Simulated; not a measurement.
input.yaml

```yaml
crystal:
  lattice:
    - [5.0770603075, 0.0, 0.0]
    - [-2.5385301538, 4.3968632029, 0.0]
    - [0.0, 0.0, 3.1615350738]
  atoms:
    - { symbol: Zr, position: [1.0, 0.0, 1.0] }
    - { symbol: Zr, position: [0.3333333333, 0.6666666667, 0.5] }
    - { symbol: Zr, position: [0.6666666667, 0.3333333333, 0.5] }
hamiltonian:
  xc: revpbe
  pseudopotentials:
    kind: paw
    paw:
      Zr: "pseudopotentials/Zr.paw"
basis:
  ecutwfc: 420
  fft_grid_basis: typed
kpoints:
  mp_grid: { grid: [10, 10, 13], shift: [0, 0, 0] }
magnetization:
  spin_polarized: false
scf:
  occupations: { method: fermi_dirac, width: 0.1 }
```

Output

```
Engine: dft, aarch64-unknown-linux-gnu
Pseudopotentials: kind: paw
Pseudopotential: Zr, paw, valence charge 12, recommended cutoff 420 eV (normal) 
Functional definition: revPBE
  parameter kappa = 1.245
  parameter beta = 0.06672455060314922
  exchange = pbe_x(kappa = kappa, mu = beta*pi^2/3)
  correlation = pbe_c(beta = beta)
Crystal: 3 atoms, lattice volume = 70.575 Å³
Basis set: ecut = 420 eV, 1385 PW (Γ)
Bands: 22, of which v1, the nominal top of the filled ones, is band 18 counted from 1 (17 counted from 0)
Symmetry: 24 space group operations
Space group: P6/mmm (ITA 191), of the structure as read, at distance tolerance 4.1e-5 Å
k-points: 98 of 1300
Non-local potential: Zr, projectors of the file, l = 0: 3, l = 1: 2, l = 2: 2, l = 3: 2
PAW form: soft (Blöchl's): semilocal exchange-correlation on the pseudo side does not see the compensation charge
PAW frozen core: Zr, regenerated for the run's functional, and the local potential with it (the file was generated under x = pbe(κ = 0.804, μ = 0.2195149727645171), c = pbe(β = 0.06672455060314922))
PAW one-centre angular grid: Zr, 590 points (default); XC on 64 Gauss nodes
Initial density: superposition of atomic densities (neutral atoms: chi_scale 0, normalization atom), corrected by the library's trained network
Initial wavefunctions: pseudopotential atomic-orbital guess
Functional: x = revpbe(κ = 1.245, μ = 0.2195149727645171), c = pbe(β = 0.06672455060314922)
SCF iter   1: F=—  HF=-12566.157856 eV  |F-HF|=—  |Δ(HF+E_count)|=         —  Δρ=8.66e-3  dr2=1.53e-1  ethr=1.77e-3  ⟨swp⟩=4.1  Hψ=7733  notcnv=0
SCF iter   2: F=—  HF=-12566.147752 eV  |F-HF|=—  |Δ(HF+E_count)|=   1.01e-2  Δρ=6.19e-3  dr2=8.13e-2  ethr=4.26e-4  ⟨swp⟩=1.0  Hψ=2940  notcnv=0
SCF iter   3: F=—  HF=-12566.137293 eV  |F-HF|=—  |Δ(HF+E_count)|=   1.05e-2  Δρ=9.73e-4  dr2=4.94e-4  ethr=2.26e-4  ⟨swp⟩=2.0  Hψ=2788  notcnv=0
SCF iter   4: F=—  HF=-12566.137442 eV  |F-HF|=—  |Δ(HF+E_count)|=   1.49e-4  Δρ=2.82e-4  dr2=1.50e-4  ethr=1.37e-6  ⟨swp⟩=2.1  Hψ=2930  notcnv=0
SCF iter   5: F=—  HF=-12566.137423 eV  |F-HF|=—  |Δ(HF+E_count)|=   1.93e-5  Δρ=7.11e-5  dr2=3.18e-6  ethr=4.16e-7  ⟨swp⟩=2.1  Hψ=2633  notcnv=0
SCF iter   6: F=—  HF=-12566.137423 eV  |F-HF|=—  |Δ(HF+E_count)|=   3.26e-7  Δρ=1.96e-5  dr2=3.23e-7  ethr=8.84e-9  ⟨swp⟩=2.8  Hψ=4293  notcnv=0
SCF iter   7: F=-12566.137423 eV  HF=-12566.137423 eV  |F-HF|=4.93e-10  |Δ(HF+E_count)|=   1.99e-8  Δρ=6.05e-6  dr2=1.12e-8  ethr=2.78e-10  ⟨swp⟩=2.0  Hψ=4320  notcnv=0
SCF 1 converged in 7 iterations: F = -12566.137423 eV  dr2 = 1.12e-8
SCF converged after 7 iterations
Free energy (F): -12566.137423 eV
Harris-Foulkes:  -12566.137423 eV  (|F-HF|=4.93e-10)
Internal energy: -12566.036485 eV  (E = F + TS)
E sigma→0 (E₀):  -12566.086954 eV
Entropy (-TS):   -0.100938 eV (-33.646 meV/atom)
Fermi energy:    13.750912 eV
--- Per-component energies (eV) ---
  E_band       = -296.947698
  E_kinetic    = 996.948287
  E_local      = -1902.677078  (includes V_loc(G=0)·N_el)
  E_nonlocal   = 239.761316
  E_hartree    = 590.263512
  E_xc         = -484.654576
  E_vxc        = -571.498639  (∫ρ·V_xc dr)
  E_paw        = -8876.251148  (= ΣΔE_a)
  E_vpaw       = -240.008585  (= ΣTr[D̂ρ^β])
  E_aug_tail   = 0.000075  (compensation charges beyond the density's cutoff)
  E_ewald      = -3129.259230
  E_core_change = -0.167644  (= ΣΔE_core)
  E_smearing   = -0.100938  (= −TS)
  E_closure    = -0.000000  (closes the sum)
  Σ components = -12566.137423   (vs F -12566.137423, Δ=0.00e0)
```

Cost: the run behind this (3 atoms in its input) took 3.3 s (wall time) on 2 threads of Arm Neoverse V1. The host was shared with other jobs. The program was a development build.
